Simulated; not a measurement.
# CdO: a single-point run

Aim: a sound single-point run of CdO. The structure is shown as the input types it. The cell is built on a prototype (CsCl type) and needn't be the phase found in nature.

Computed with an electronic-structure code (density functional or hybrid calculation with the settings of its input, plane waves (as first typed), unless a step's input says otherwise).

2 further runs of the same task are left out: 2 that didn't finish.

**1. The structure to begin with**

The structure is cubic, space group Pm-3m (No. 221). The conventional cell has a = 2.889 Å, b = 2.889 Å, c = 2.889 Å, α = 90.00°, β = 90.00°, γ = 90.00°. Cd (site symmetry m-3m) is surrounded by 8 O at 2.50 Å. Around O (site symmetry m-3m) lie 8 Cd at 2.50 Å.

As a file:

```
CELL_PARAMETERS angstrom
2.88857 0.00000 0.00000
0.00000 2.88857 0.00000
0.00000 0.00000 2.88857
ATOMIC_POSITIONS crystal
Cd 0.00000 0.00000 0.00000
O 0.50000 0.50000 0.50000
```

**2. The run**

input.yaml reads:

```yaml
crystal:
  lattice:
    - [2.8885738821, 0.0, 0.0]
    - [0.0, 2.8885738821, 0.0]
    - [0.0, 0.0, 2.8885738821]
  atoms:
    - { symbol: Cd, position: [0.0, 0.0, 0.0] }
    - { symbol: O, position: [0.5, 0.5, 0.5] }
kpoints:
  mp_grid: { grid: [6, 6, 6] }
hamiltonian:
  xc: r2scan
scf:
  occupations: { method: fermi_dirac, width: 0.02 }
  n_extra_bands: 4
  max_iter: 72
output:
  forces: true
  stress: true
  eigenvalues: true
basis:
  ecutrho_ratio: 1
```

On the command line:

```console
$ dft run input.yaml --threads 4 --pin off --max-ram 3686MiB --backend cpu --events-out ev --progress --plain --runs-dir out
```

Standard output, cut to the lines that bear on the results:

```text
Warning: basis.ecutrho_ratio = 1 (ecutrho = 500 eV) is below the records' recommended 2000 eV
settings of this run that can trade accuracy for cost: basis.ecutrho_ratio < 4. Do not mix this run's numbers with those of runs without the same settings; the input reference describes each key
Warning: RAYON_NUM_THREADS=4 ignored (pool sized by the plan → 4); use --threads N
scf.n_extra_bands = 4 over 13 filled bands (N_el = 26.0): the run solves 17 bands
[...]
Pseudopotentials: kind: paw
Pseudopotential: Cd, paw, valence charge 20, recommended cutoff 500 eV (meta_gga), Cd.paw
Pseudopotential: O, paw, valence charge 6, recommended cutoff 500 eV (meta_gga), O.paw
Functional definition: r2SCAN
[...]
Crystal: 2 atoms, lattice volume = 24.102 Å³
Basis set: ecut = 500 eV, 619 PW (Γ), exchange–correlation on 64×64×64 points (64 copies of the dense FFT grid, shifted against one another)
Bands: 17, of which v1, the nominal top of the filled ones, is band 13 counted from 1 (12 counted from 0)
Symmetry: 48 space group operations
Space group: Pm-3m (ITA 221), of the structure as read, at distance tolerance 2.9e-5 Å
k-points: 20 of 216
[...]
SCF iter   1: F=—  HF=-8836.218571 eV  |F-HF|=—  |Δ(HF+E_count)|=         —  Δρ=1.77e-2  dr2=7.11e-2  dr2_τ=1.23e-1  ethr=1.77e-3  ⟨swp⟩=5.0  Hψ=1554  notcnv=0
[...]
SCF iter   7: F=-8836.224632 eV  HF=-8836.224632 eV  |F-HF|=8.17e-9  |Δ(HF+E_count)|=   1.28e-7  Δρ=7.64e-6  dr2=1.17e-8  dr2_τ=2.96e-11  ethr=3.85e-10  ⟨swp⟩=2.5  Hψ=1134  notcnv=0
[...]
SCF converged after 7 iterations
Free energy (F): -8836.224632 eV
[...]
E sigma→0 (E₀):  -8836.224371 eV
Entropy (-TS):   -0.000521 eV (-0.261 meV/atom)
Fermi energy:    13.971210 eV
[...]
--- Forces (eV/Å), atoms counted from 1 ---
  atom   1  Cd    -0.00000000    -0.00000000    -0.00000000
  atom   2  O      0.00000000     0.00000000    -0.00000000
[...]
--- Stress (GPa, compression-positive) ---
        5.503021      -0.000000       0.000000
        0.000000       5.503021       0.000000
        0.000000       0.000000       5.503021
  P = ⅓ Tr σ = 5.5030 GPa (55.030 kbar)
--- Band table (eV; the first three rows and the last of 20) ---
  k-point 0: bands = ["-90.1498", "-50.1953", "-50.1953", "-50.1953", "-4.3636", "5.3267", "5.3267", "6.9861", "6.9861", "6.9861", "12.7884", "12.7884", "12.7884", "12.9668", "29.1315", "29.1315", "31.3678"]
[...]
settings of this run that can trade accuracy for cost: basis.ecutrho_ratio < 4. Do not mix this run's numbers with those of runs without the same settings; the input reference describes each key
```

It took 1.4 s on 4 threads of an x86-64 CPU, shared host; peak memory 0.33 GiB.

**3. Can this be trusted?**

The run converged and reported no error, with warnings (cutoff below recommended). Its log warns: «basis.ecutrho_ratio = 1 (ecutrho = 500 eV) is below the records' recommended 2000 eV»

In the input, basis.ecutrho_ratio is 1. The density cutoff must be at least four times the energy cutoff of the waves.

To check: delete basis.ecutrho_ratio (the default then holds).

**4. Second run, to compare**

Besides the cure, the input differs in scf.max_iter, output requests.

Changes to input.yaml since step 2:

```diff
@@ -15,3 +15,2 @@
   n_extra_bands: 4
-  max_iter: 72
 output:
@@ -20,3 +19,5 @@
   eigenvalues: true
-basis:
-  ecutrho_ratio: 1
+  write_density: true
+  write_potential: true
+  elf: true
+  volumetric_format: npy
```

On the command line:

```console
$ dft run input.yaml --threads 4 --pin off --max-ram 3686MiB --backend cpu --events-out ev --progress --plain --runs-dir out
```

The main lines of its log:

```text
[...]
Basis set: ecut = 500 eV, 619 PW (Γ), exchange–correlation on 96×96×96 points (64 copies of the dense FFT grid, shifted against one another)
[...]
k-points: 20 of 216
[...]
SCF iter   1: F=—  HF=-8835.808893 eV  |F-HF|=—  |Δ(HF+E_count)|=         —  Δρ=1.43e-2  dr2=4.76e-2  dr2_τ=5.32e-2  ethr=1.77e-3  ⟨swp⟩=5.0  Hψ=1556  notcnv=0
preconditioner: auto → none  [insulator: Δε(μ)=1.210 eV  Ē_g=17.252 eV  σ=0.020 eV  W_gap=0.84  n_scr=6 (ndim 8)  ℏωp=32.1 eV  f_vac=0.000  D(μ)=0.39/eV (n_scr^D=0)  ε∞_Penn≈4.5]
SCF iter   2: F=—  HF=-8835.829389 eV  |F-HF|=—  |Δ(HF+E_count)|=   2.05e-2  Δρ=9.53e-3  dr2=1.02e-2  dr2_τ=3.32e-3  ethr=1.83e-4  ⟨swp⟩=2.1  Hψ=762  notcnv=0
[...]
SCF iter   6: F=—  HF=-8835.827798 eV  |F-HF|=—  |Δ(HF+E_count)|=   7.47e-6  Δρ=4.27e-5  dr2=3.48e-7  dr2_τ=3.15e-8  ethr=4.28e-8  ⟨swp⟩=2.5  Hψ=457  notcnv=0
SCF iter   7: F=-8835.827798 eV  HF=-8835.827798 eV  |F-HF|=5.55e-10  |Δ(HF+E_count)|=   1.17e-9  Δρ=4.06e-6  dr2=2.37e-9  dr2_τ=4.81e-10  ethr=3.85e-10  ⟨swp⟩=7.9  Hψ=2030  notcnv=0
[...]
SCF converged after 7 iterations
Free energy (F): -8835.827798 eV
[...]
E sigma→0 (E₀):  -8835.827538 eV
[...]
Fermi energy:    14.001354 eV
[...]
  P = ⅓ Tr σ = 0.0459 GPa (0.459 kbar)
[...]
```

It took 1.9 s on 4 threads of an x86-64 CPU, shared host; peak memory 0.37 GiB.

Density in a lattice plane of the grid's cell (edges 2.89 and 2.89 Å, at 0.000 of the third edge), which holds Cd.

Values in e/Å³, 12 rows by 12 columns:
```
20.60 16.02  8.09  2.58  0.57  0.22  0.16  0.22  0.57  2.58  8.09 16.02
10.41  8.09  4.10  1.37  0.38  0.18  0.14  0.18  0.38  1.37  4.10  8.09
 3.30  2.58  1.37  0.55  0.23  0.14  0.12  0.14  0.23  0.55  1.37  2.58
 0.68  0.57  0.38  0.23  0.15  0.12  0.11  0.12  0.15  0.23  0.38  0.57
 0.24  0.22  0.18  0.14  0.12  0.11  0.11  0.11  0.12  0.14  0.18  0.22
 0.16  0.16  0.14  0.12  0.11  0.11  0.11  0.11  0.11  0.12  0.14  0.16
 0.24  0.22  0.18  0.14  0.12  0.11  0.11  0.11  0.12  0.14  0.18  0.22
 0.68  0.57  0.38  0.23  0.15  0.12  0.11  0.12  0.15  0.23  0.38  0.57
 3.30  2.58  1.37  0.55  0.23  0.14  0.12  0.14  0.23  0.55  1.37  2.58
10.41  8.09  4.10  1.37  0.38  0.18  0.14  0.18  0.38  1.37  4.10  8.09
20.60 16.02  8.09  2.58  0.57  0.22  0.16  0.22  0.57  2.58  8.09 16.02
26.52 20.60 10.41  3.30  0.68  0.24  0.16  0.24  0.68  3.30 10.41 20.60
```
Columns run along the first of these edges and rows up along the second, over one cell in 12 and 12 even steps from the bottom left corner. Atoms in the plane (fractional): Cd at (0.00, 0.00).

ELF in the same plane.

Ten even steps from ' ' (0.05) to '@' (0.92):
```
@@@@%%##**++==--::..          ..::--==++**##%%@@
%%####**++==--::....          ....::--==++**####
******++====--::..              ..::--====++****
++++++====--::..                  ..::--====++++
======----::....                  ....::----====
----::::....                          ....::::--
..........                              ........
                                                
                                                
                                                
                                                
                                                
..........                              ........
----::::....                          ....::::--
======----::....                  ....::----====
++++++====--::..                  ..::--====++++
******++====--::..              ..::--====++****
%%####**++==--::....          ....::--==++**####
@@@@%%##**++==--::..          ..::--==++**##%%@@
@@@@%%##**++==--::..          ..::--==++**##%%@@
```
Columns run along the first of these edges and rows up along the second, over one cell in 24 and 20 even steps from the bottom left corner. Atoms in the plane (fractional): Cd at (0.00, 0.00).

Both are smooth fields of the valence electrons: close to the nuclei they are not physical.

Outside the cores ELF peaks at 0.82 in the shell around O, 0.6 Å from O.

| run | ending | energy change | pressure (GPa) | gap (eV) | force (eV/Å) | cycles | time |
| --- | --- | --- | --- | --- | --- | --- | --- |
| first try | converged | -198.4 meV/atom | 5.5 | 0.00 | 0.00 | 7 | 1.4 s |
| second try | converged | 0 | 0.0 | 0.00 | 0.00 | 7 | 1.9 s |

**5. What came out**

```
                           quantity                      value
                          first try    converged, 7 SCF cycles
                 fault in the input    density grid too coarse
                         second try    converged, 7 SCF cycles
energy (zero set by the potentials)              -8835.8278 eV
                           pressure                   0.05 GPa
                    gap on the mesh  none (metal on this mesh)
                      largest force                 0.000 eV/Å
```

What this shows: Both runs converge, but the first lies -198.4 meV/atom from the second; on mending, the pressure goes from 5.5 to 0.0 GPa. The second, on usual settings, is the one to trust of the two, though its own convergence isn't tested here.
